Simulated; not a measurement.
CaS (Fm-3m): G0W0 and the choice of datasets

```
Ca S
1.0
     0.00000    2.74543    2.74543
     2.74543    0.00000    2.74543
     2.74543    2.74543    0.00000
Ca S
1 1
Cartesian
  0.0000 0.0000 0.0000
  2.7454 2.7454 2.7454
```

Held fixed:

```json
{
 "orbitals": "PBE",
 "k mesh": "4×4×4",
 "empty bands": "266",
 "response cutoff": "200 eV",
 "frequencies": "contour deformation",
 "q → 0 term": "analytic weight of Carrier, Rohra and Görling",
 "band sums": "cut at the band count"
}
```

The gap is read from Γ to k = (0, -0.5, -0.5), linearised, between the Kohn-Sham band edges among the points solved. ε∞ is the electronic dielectric constant on this mesh.

| datasets, wave cutoff | KS gap (eV) | G0W0 gap (eV) | ε∞ |
| --- | --- | --- | --- |
| all-electron, 3300 eV | 2.06 | 3.74 | 5.5 |
| hard PAW, 700 eV | 2.06 | 3.71 | 5.5 |
| hand-made PAW, accurate, 620 eV | 2.06 | 3.70 | 5.5 |
| hand-made PAW, 520 eV | 2.06 | 3.70 | 5.5 |
| JTH PAW, 700 eV | 2.06 | ? | ? |
| soft PAW (1st gen.), 420 eV | 2.06 | 3.79 | 5.5 |
| norm-conserving, 925 eV | 2.07 | 3.91 | 5.5 |
| all-electron, no relativity, 2970 eV | 2.04 | 3.72 | 5.5 |

(1) Fill in the row for JTH PAW, 700 eV.

Answers

(1) G0W0 gap 3.96 eV, ε∞ 5.5.

The cell is a model at fixed atoms and needn't be the relaxed known crystal. Soft PAW datasets can miss an all-electron G0W0 gap by more than 5 %. With norm-conserving pseudopotentials the core–valence exchange is only approximate, which can shift gaps by tenths of an eV and RPA lattice constants by most of a per cent. Points k are given in fractions of the reciprocal vectors. The mesh is coarse, so these are values at the stated settings, not converged ones. Band sums or response are cut, so the gap isn't at its basis limit. The gap is read on the mesh, and the crystal's band edges can lie off it. Meshes this coarse can overestimate the dielectric constant by a tenth and more.
